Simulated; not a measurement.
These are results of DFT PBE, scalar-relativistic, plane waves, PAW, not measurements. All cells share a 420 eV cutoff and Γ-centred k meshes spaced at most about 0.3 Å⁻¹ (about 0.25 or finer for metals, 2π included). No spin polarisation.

Each guess is relaxed in cell and atoms at zero pressure, on a coarse mesh first where it starts far from rest and then on a converged one. The steps can't lower the symmetry of the start, but it can rise. Energies are static (0 K, no zero-point motion).

Two unrelaxed guesses for PtWS₃:

A.

```
Pt W S
1.0
     4.26294    0.00000    0.00000
     0.00000    4.26294    0.00000
     0.00000    0.00000    5.40043
Pt W S
1 1 3
Direct
  0.50000 0.50000 0.66500
  0.00000 0.00000 0.00000
  0.00000 0.50000 0.50000
  0.50000 0.00000 0.50000
  0.50000 0.50000 0.10760
```

B.

```
Pt W S
1.0
     4.52537    0.00000    0.00000
     0.00000    4.52537    0.00000
     0.00000    0.00000    4.52537
Pt W S
1 1 3
Direct
  0.50000 0.50000 0.50000
  0.00000 0.00000 0.00000
  0.00000 0.50000 0.50000
  0.50000 0.00000 0.50000
  0.50000 0.50000 0.00000
```

Question: Where do they end, and which end is lower?

Answer: A ends lower, by 0.98 eV/atom. A: P4mm at 19.6 Å³/atom → P4mm at 19.5 Å³/atom; B: Pm-3m at 18.5 Å³/atom → Pm-3m (cubic perovskite type) at 19.2 Å³/atom. Counting S atoms around Pt and W (those within 1.25 times the shortest such distance or 1.15 times the sum of covalent radii, 1.27 where that leaves under three; a plus sign parts nearer from farther groups; the shortest distance is added where it exceeds 1.18 times the sum of covalent radii), the end of A has Pt 5, W 4+4 and the end of B has Pt 6, W 12 from 3.2 Å. End of A. Conventional cell: a = 3.907 Å, c = 6.384 Å. Pt is surrounded by 5 S at 2.30–2.43 Å; W has 4 S at 2.38 Å and 4 S at 3.05 Å; around S on a site of symmetry 2mm lie 2 W at 2.38 Å, 2 Pt at 2.43 Å and 4 S at 2.76 Å; 1 more site not described. End of B. Conventional cell: a = 4.578 Å. Around Pt lie 6 S at 2.29 Å; around W lie 12 S at 3.24 Å; S has 2 Pt at 2.29 Å, 4 W at 3.24 Å and 8 S at 3.24 Å.

Ends held by symmetry can be saddle points. Even the lowest of the cells shown lies +0.36 eV/atom against the elements. Spin–orbit coupling, which can matter for Pt and W, is left out. Some structure types and database cells were kept out of the candidates from the start, so a known form may be missing.
